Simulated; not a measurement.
**Two states of GdCu5**

```
CELL_PARAMETERS angstrom
5.12375 0.00000 0.00000
-2.56188 4.43730 0.00000
0.00000 0.00000 4.22415
ATOMIC_POSITIONS crystal
Gd 0.00000 0.00000 0.00000
Cu 0.50000 0.00000 0.50000
Cu 0.50000 0.50000 0.50000
Cu 0.00000 0.50000 0.50000
Cu 0.33330 0.66670 0.00000
Cu 0.66660 0.33330 0.00000
```

Method: PBE; PAW, plane waves to 420 eV, 5×5×6 Γ-centred mesh, fermi-dirac occupations (width 0.1 eV), atoms fixed.

State A: Gd1 up (collinear spin). State B: no moments (no spin polarisation).

Task: Compare the two self-consistent states.

Result: State A is lower by 1253.7 meV an atom at zero smearing; in free energy at this smearing B lies +1185.6 meV an atom from A.

```tsv
state	free energy (meV/atom)	largest moment in a small sphere (μB)	net moment (μB/cell)	gap on mesh (eV)	pressure (GPa)	largest force (eV/Å)
A	0.0	6.96	7.28	metal	-4.6	0.00
B	1185.6	0.00	0.00	metal	-4.2	0.00
```

Origin: a known structure type with other elements, at an estimated volume, so it need not be a known compound. Caveats: f shells without a U or exact exchange are poorly placed; open f shell without moments.

Run times: of two timed runs behind this (inputs of 6 atoms), the shorter took 90 s of wall time and the longer 2.9 min, on one thread (processor not recorded). The program was a development build.
